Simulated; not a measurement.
Two states of Eu2SnPb2

```
Pb Eu Sn
1.0
     7.20218   -0.03699    0.12282
    -0.03699    7.24969   -0.03378
     0.09974   -0.02743    5.85684
Pb Eu Sn
2 2 1
Direct
  0.48175 0.47783 0.99977
  0.00134 0.02413 0.99018
  0.99894 0.49437 0.49375
  0.48522 0.01844 0.47247
  0.65904 0.17661 0.02630
```

The numbers come from plane-wave PAW DFT: PBE, with U_eff = 4.62 eV on Eu f (all-electron-ortho-atomic projectors), 420 eV, 3×3×3 (shifted by 0, 0.5, 0 steps) k points, methfessel-paxton occupations (width 0.0879 eV). Nothing was relaxed.

State A: Eu3 up, Eu4 down (collinear spin). State B: Eu3 up, Eu4 up (collinear spin).

Question: Compare the two self-consistent states.

Answer: State B is lower by 5.3 meV an atom at zero smearing. So small a gap isn't resolved on this mesh where a state is a metal.

| state | free energy (meV/atom) | largest moment in a small sphere (μB) | net moment (μB/cell) | gap on mesh (eV) | pressure (GPa) | largest force (eV/Å) |
| --- | --- | --- | --- | --- | --- | --- |
| A | 5.2 | 7.08 | 0.22 | metal | -1.0 | 3.16 |
| B | 0.0 | 7.15 | 14.77 | metal | -1.0 | 3.14 |

Origin: a cell with a point defect, so it need not be a known compound. Caveats: the k mesh is coarse if the cell is a metal; atoms or cell far from equilibrium.

Timing: of two timed runs behind this (inputs of 5 atoms), the shorter needed 2.5 min of wall time and the longer 2.7 min, on one thread (processor not recorded). The program was a development build.
